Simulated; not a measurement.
A relaxed cell of Ti3NO2 is given with its symmetry left out. The cell was found from a structure generator's guess, not taken from experiment.

Level of theory: DFT PBE, scalar-relativistic, plane waves, PAW. Cutoff 420 eV, Γ-centred mesh, Gaussian smearing, no spin polarisation.

```
Ti N O
1.0
     4.94885    0.00000    0.00000
    -2.47442    4.28583    0.00000
     0.00000    0.00000    2.76887
Ti N O
3 1 2
Direct
  0.00000 0.67359 0.00000
  0.67359 0.00000 0.00000
  0.32641 0.32641 0.00000
  0.00000 0.00000 0.50000
  0.66667 0.33333 0.50000
  0.33333 0.66667 0.50000
```

Formation energies are uncorrected and refer to the elements' standard structures at the same level (N₂, O₂ as molecules).

Q: What space group does it have?

A: P-62m (No. 189), with N and O ordered on tungsten carbide sites. Conventional cell: a = 4.949 Å, c = 2.769 Å. Around Ti lie 2 N at 2.13 Å, 4 O at 2.17 Å and 8 Ti at 2.77–2.89 Å; N is surrounded by 6 Ti at 2.13 Å; around O lie 6 Ti at 2.17 Å.

Q: How far does it lie from the elements in energy?

A: −2.13 eV/atom.

Q: Is it a metal?

A: Yes, bands cross the Fermi level on the 12×12×14 mesh.

The last run used a 12×12×14 mesh (in the run's order of axes) for its 6-atom cell and Gaussian smearing of 0.10 eV. An odd number of electrons in the primitive cell allows no gap without spin; a larger cell or a magnetic state could open one. A structure relaxed within its symmetry needn't be a true minimum. Another cell of Ti3NO2 relaxed alike, in P2_1/m, lies 42 meV/atom lower, so this cell isn't the stable form at this level.

Wall-clock times, where recorded: PBE single point (6 atoms), 14 s; PBE cell relaxation (3 runs, 6 to 12 atoms), 34 s to 3.6 min each. They ran on one thread of Intel Xeon 6975P-C (Granite Rapids). Launch command: `dft run input.yaml --threads 1 --pin off --max-ram 2560MiB --backend cpu --events-out ev --progress --plain --runs-dir out`. Each time covers all that its run computed. The hosts were shared, and the program was a development build.
